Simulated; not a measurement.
Theory: DFT PBE, scalar-relativistic, plane waves, PAW. Cutoff 420 eV, Γ-centred meshes of about 0.25 Å⁻¹ or finer for metals and 0.3 Å⁻¹ for insulators (2π included), Gaussian smearing. No spin polarisation.

All energies are static (0 K, no zero-point motion).

Compare these two cells of Ga2SnO, each relaxed at this level.

A.

```xyz
8
Lattice="-3.6650 3.6650 2.8937 3.6650 -3.6650 2.8937 3.6650 3.6650 -2.8937" Properties=species:S:1:pos:R:3 pbc="T T T"
Ga    4.7472    1.0822    0.0000
Ga    2.5828    1.0822    2.8937
Ga   -1.0822    2.5828    2.8937
Ga    1.0822    2.5828    0.0000
Sn    0.0000    0.0000    4.3405
Sn    0.0000    0.0000    1.4468
O     3.6650    0.0000    1.4468
O     0.0000    3.6650    1.4468
```

B.

```xyz
4
Lattice="3.1230 0.0000 0.0000 0.0000 4.7007 0.0000 0.0000 0.0000 5.3879" Properties=species:S:1:pos:R:3 pbc="T T T"
Ga    0.0000    2.3503    4.5786
Ga    0.0000    0.0000    0.1706
Sn    1.5615    0.0000    2.7043
O     1.5615    2.3503    3.3223
```

**Question.** Which would you expect to be lower, and how large is the difference?

**Answer.** B is lower, by 36 meV/atom. A has space group I4/mcm (No. 140), 19.4 Å³/atom and no gap on its mesh; B has space group Pmm2 (No. 25), 19.8 Å³/atom and no gap. Counting Ga or Sn atoms around O (for each partner element, those within 1.25 times its shortest distance or 1.15 times the sum of covalent radii, where it is the nearest in units of that sum or under 1.3), A and B both have O 4. Both come from trial cells of a structure search, whose lowest cell (I4/mcm, 19.8 Å³/atom) lies 108 meV/atom below the lower of the two.

Cells relaxed within their symmetry can be saddle points. Some structure types and database cells were kept out of the candidates from the start, so a known form may be missing.

Cost: 3 of the runs behind this (PBE cell relaxation; inputs of 4 to 8 atoms) took 2.3 to 3.2 min of wall time each, on one thread of Intel Xeon 6975P-C (Granite Rapids). Launch command: `dft run input.yaml --threads 1 --pin off --max-ram 2560MiB --backend cpu --events-out ev --progress --plain --runs-dir out`. The hosts were shared with other jobs. The program was a development build.
